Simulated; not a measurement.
Method: DFT PBE, scalar-relativistic, plane waves, PAW. Several structures of BaTa3O2 were relaxed, and the powder pattern of one of them was computed from 10° to 70° in 2θ (λ = 1.5406 Å; lines under 1 % are left out).

Cu Kα1 powder pattern (kinematic, no thermal factors).
| 2θ (°) | relative intensity |
| --- | --- |
| 16.62 | 34 |
| 25.51 | 30 |
| 27.30 | 27 |
| 30.61 | 54 |
| 30.95 | 10 |
| 33.61 | 1 |
| 33.93 | 17 |
| 35.33 | 12 |
| 37.71 | 25 |
| 40.53 | 100 |
| 41.46 | 14 |
| 41.47 | 12 |
| 44.09 | 12 |
| 46.34 | 22 |
| 47.20 | 3 |
| 51.39 | 2 |
| 51.41 | 5 |
| 52.41 | 18 |
| 52.63 | 2 |
| 57.51 | 3 |
| 59.17 | 7 |
| 61.20 | 21 |
| 61.22 | 30 |
| 62.12 | 1 |
| 63.73 | 8 |
| 64.51 | 8 |
| 65.66 | 6 |
| 67.13 | 2 |

Problem. Which structure gives it?
A.

Space group P-4m2 (No. 115). a = 4.601 Å, b = 4.601 Å, c = 5.171 Å, α = 90.00°, β = 90.00°, γ = 90.00°
```json
{"atom": "Ba", "site": "1a", "symmetry": "-4m2", "x": "0.0000", "y": "0.0000", "z": "0.0000"}
{"atom": "Ta", "site": "1b", "symmetry": "-4m2", "x": "0.5000", "y": "0.5000", "z": "0.0000"}
{"atom": "Ta", "site": "2g", "symmetry": "2mm.", "x": "0.0000", "y": "0.5000", "z": "0.5245"}
{"atom": "O", "site": "2g", "symmetry": "2mm.", "x": "0.0000", "y": "0.5000", "z": "0.9019"}
```

B.

Space group R-3m:H (No. 166). a = 5.375 Å, b = 5.375 Å, c = 19.240 Å, α = 90.00°, β = 90.00°, γ = 120.00°
```json
{"atom": "Ba", "site": "3a", "symmetry": "-3m", "x": "0.0000", "y": "0.0000", "z": "0.0000"}
{"atom": "Ta", "site": "9d", "symmetry": ".2/m", "x": "0.8333", "y": "0.1667", "z": "0.1667"}
{"atom": "O", "site": "6c", "symmetry": "3m", "x": "0.6667", "y": "0.3333", "z": "0.0907"}
```

C.

Space group Cmmm (No. 65). a = 5.836 Å, b = 13.057 Å, c = 2.887 Å, α = 90.00°, β = 90.00°, γ = 90.00°
```
atom  site  symmetry       x       y       z
  Ba    2b       mmm  0.5000  0.0000  0.0000
  Ta    4i       m2m  0.5000  0.3075  0.0000
  Ta    2d       mmm  0.0000  0.0000  0.5000
   O    4f     ..2/m  0.2500  0.2500  0.5000
```

Solution. C. Its strongest line, at 2θ = 40.53°, has d = λ/(2 sin θ) = 2.224 Å and is the (1 3 1) reflection of the conventional Cmmm cell with a = 5.836 Å, b = 13.057 Å, c = 2.887 Å. The others have their strongest lines at 32.5° (A); 13.8° (B).

The cells needn't be stable.
